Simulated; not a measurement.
Relaxed sheet of LaSI:

```
La S I
1.0
     4.23914    0.00000    0.00000
    -2.11957    3.67120    0.00000
     0.00000    0.00000   32.00000
La S I
1 1 1
Cartesian
  0.0000 0.0000 16.3294
  0.0000 2.4475 17.6415
  0.0000 2.4475 14.0291
```

Theory: DFT PBE+D3(BJ), scalar-relativistic, plane waves, PAW. Cutoff 420 eV; k points 6×6×1 on the computed 3-atom cell (Γ-centred); Gaussian smearing, width 0.02 eV; no spin polarisation. The sheet is isolated along c (Coulomb cut-off).

Atoms relax at each strain; gaps are the least on the k mesh and, where one was run, the band path; stress is positive in compression. Unstrained, the thickness is 3.612 Å; its gap was read on the k mesh alone and doesn't compare with the rows, so it is left out.

**Question.** How does it respond to biaxial strain?

**Answer.** 
```json
{"strain (%)": "-4", "ΔE (meV/cell)": "90.7", "σxx (N/m)": "2.48", "σyy (N/m)": "2.48", "gap": "2.56 eV", "thickness (Å)": "3.734"}
{"strain (%)": "-2", "ΔE (meV/cell)": "22.2", "σxx (N/m)": "1.18", "σyy (N/m)": "1.18", "gap": "2.70 eV", "thickness (Å)": "3.671"}
{"strain (%)": "+2", "ΔE (meV/cell)": "21.3", "σxx (N/m)": "-1.07", "σyy (N/m)": "-1.07", "gap": "2.46 eV", "thickness (Å)": "3.559"}
{"strain (%)": "+4", "ΔE (meV/cell)": "83.8", "σxx (N/m)": "-2.03", "σyy (N/m)": "-2.03", "gap": "2.32 eV", "thickness (Å)": "3.512"}
{"strain (%)": "+7", "ΔE (meV/cell)": "248.8", "σxx (N/m)": "-3.30", "σyy (N/m)": "-3.30", "gap": "2.10 eV", "thickness (Å)": "3.454"}
```

Spin-orbit coupling is left out, which matters for the bands of heavy elements. Empty f levels come out too low without a Hubbard U and can form the conduction band's edge or flat bands above it. The sheet is a generated trial structure of the 1H type, which may not exist.

The stresses at ±2 % give slopes of 56 (xx) and 56 N/m (yy), which are C11 + C12 and C22 + C12 of the sheet. The energy agrees: (ΔE₊ + ΔE₋)/(ε²·A) with A = 15.56 Å² is 112 N/m, against their sum of 112 N/m.

Wall time of the runs with 3 atoms in the input, where recorded: PBE+D3(BJ) cell relaxation, 6.3 s; PBE+D3(BJ) relaxation (5 runs), 13 to 16 s each. They ran on 2 threads of Intel Xeon Platinum 8581C (Emerald Rapids). Launch command: `dft run input.yaml --threads 2 --pin off --max-ram 5632MiB --backend cpu --events-out ev --progress --plain --runs-dir out`. The times give a sense of scale, and aren't a controlled comparison. The hosts were shared with other jobs. The program was a development build.
